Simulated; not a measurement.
Input

```yaml
crystal:
  lattice:
    - [2.6673447241, 0.0, 0.0]
    - [0.0, 2.6673447241, 0.0]
    - [0.0, 0.0, 2.6673447241]
  atoms:
    - { symbol: Au, position: [0.0, 0.0, 0.0] }
hamiltonian:
  xc: lda
  pseudopotentials:
    kind: paw
    paw:
      Au: "pseudopotentials/Au.paw"
basis:
  ecutwfc: 420
  fft_grid_basis: typed
kpoints:
  mp_grid: { grid: [19, 19, 19], shift: [0, 0, 0] }
magnetization:
  spin_polarized: false
scf:
  occupations: { method: fermi_dirac, width: 0.1 }
```

and its output:

```
Warning: the record states the generating functional pbe (its physics header spells it `PBE`), which answers neither for hamiltonian.xc's functional nor for the lda family's — results may be inconsistent (PPs are generated against a specific XC)
Engine: dft, aarch64-unknown-linux-gnu
Pseudopotentials: kind: paw
Pseudopotential: Au, paw, valence charge 19, recommended cutoff 420 eV (normal) 
Functional definition: SPW92
  exchange = slater_x
  correlation = pw_c
Crystal: 1 atoms, lattice volume = 18.977 Å³
Basis set: ecut = 420 eV, 365 PW (Γ)
Bands: 14, of which v1, the nominal top of the filled ones, is band 10 counted from 1 (9 counted from 0)
Symmetry: 48 space group operations
Space group: Pm-3m (ITA 221), of the structure as read, at distance tolerance 2.7e-5 Å
k-points: 220 of 6859
Non-local potential: Au, projectors of the file, l = 0: 3, l = 1: 2, l = 2: 2, l = 3: 1
PAW form: soft (Blöchl's): semilocal exchange-correlation on the pseudo side does not see the compensation charge
PAW frozen core: Au, regenerated for the run's functional, and the local potential with it (the file was generated under x = pbe(κ = 0.804, μ = 0.2195149727645171), c = pbe(β = 0.06672455060314922))
PAW one-centre angular grid: Au, 590 points (default); XC on 64 Gauss nodes
Initial density: superposition of atomic densities (neutral atoms: chi_scale 0, normalization atom), corrected by the library's trained network
Initial wavefunctions: pseudopotential atomic-orbital guess
Functional: x = slater, c = lda
SCF iter   1: F=—  HF=-12864.689018 eV  |F-HF|=—  |Δ(HF+E_count)|=         —  Δρ=5.11e-3  dr2=3.07e-3  ethr=1.77e-3  ⟨swp⟩=5.0  Hψ=15888  notcnv=0
SCF iter   2: F=—  HF=-12864.688738 eV  |F-HF|=—  |Δ(HF+E_count)|=   2.79e-4  Δρ=2.55e-3  dr2=6.69e-4  ethr=1.62e-5  ⟨swp⟩=1.8  Hψ=5545  notcnv=0
SCF iter   3: F=—  HF=-12864.688515 eV  |F-HF|=—  |Δ(HF+E_count)|=   2.23e-4  Δρ=2.33e-4  dr2=6.33e-6  ethr=3.52e-6  ⟨swp⟩=1.9  Hψ=4035  notcnv=0
SCF iter   4: F=—  HF=-12864.688506 eV  |F-HF|=—  |Δ(HF+E_count)|=   9.41e-6  Δρ=1.01e-4  dr2=1.77e-6  ethr=3.33e-8  ⟨swp⟩=2.0  Hψ=5134  notcnv=0
iter 5 did not close the SCF: its close was put off for the readings that it lacked (scf_convergence_deferred on its scf_iter line)
SCF iter   5: F=-12864.688505 eV  HF=-12864.688505 eV  |F-HF|=1.55e-10  |Δ(HF+E_count)|=   3.27e-7  Δρ=8.60e-6  dr2=4.47e-9  ethr=9.31e-9  ⟨swp⟩=2.7  Hψ=5166  notcnv=0
SCF iter   6: F=-12864.688505 eV  HF=-12864.688505 eV  |F-HF|=1.82e-11  |Δ(HF+E_count)|=  5.04e-10  Δρ=7.29e-7  dr2=5.66e-11  ethr=2.35e-11  ⟨swp⟩=1.0  Hψ=7481  notcnv=0
SCF 1 converged in 6 iterations: F = -12864.688505 eV  dr2 = 5.66e-11
SCF converged after 6 iterations
Free energy (F): -12864.688505 eV
Harris-Foulkes:  -12864.688505 eV  (|F-HF|=1.82e-11)
Internal energy: -12864.675261 eV  (E = F + TS)
E sigma→0 (E₀):  -12864.681883 eV
Entropy (-TS):   -0.013244 eV (-13.244 meV/atom)
Fermi energy:    17.071636 eV
--- Per-component energies (eV) ---
  E_band       = -264.515452
  E_kinetic    = 605.707150
  E_local      = -1964.898468  (includes V_loc(G=0)·N_el)
  E_nonlocal   = 80.766773
  E_hartree    = 828.105688
  E_xc         = -226.773232
  E_vxc        = -275.087977  (∫ρ·V_xc dr)
  E_paw        = -9423.364398  (= ΣΔE_a)
  E_vpaw       = -367.215281  (= ΣTr[D̂ρ^β])
  E_aug_tail   = 0.001281  (compensation charges beyond the density's cutoff)
  E_ewald      = -2764.742772
  E_core_change = 0.522718  (= ΣΔE_core)
  E_smearing   = -0.013244  (= −TS)
  E_closure    = 0.000000  (closes the sum)
  Σ components = -12864.688505   (vs F -12864.688505, Δ=0.00e0)
```

Launched by

```sh
dft run input.yaml --threads 2 --pin off --max-ram 5120MiB --backend cpu --events-out ev --progress --plain --runs-dir out
```

On 2 threads of Arm Neoverse V1 (shared host) this took about 1.4 s of wall time and 2.6 s of CPU time.
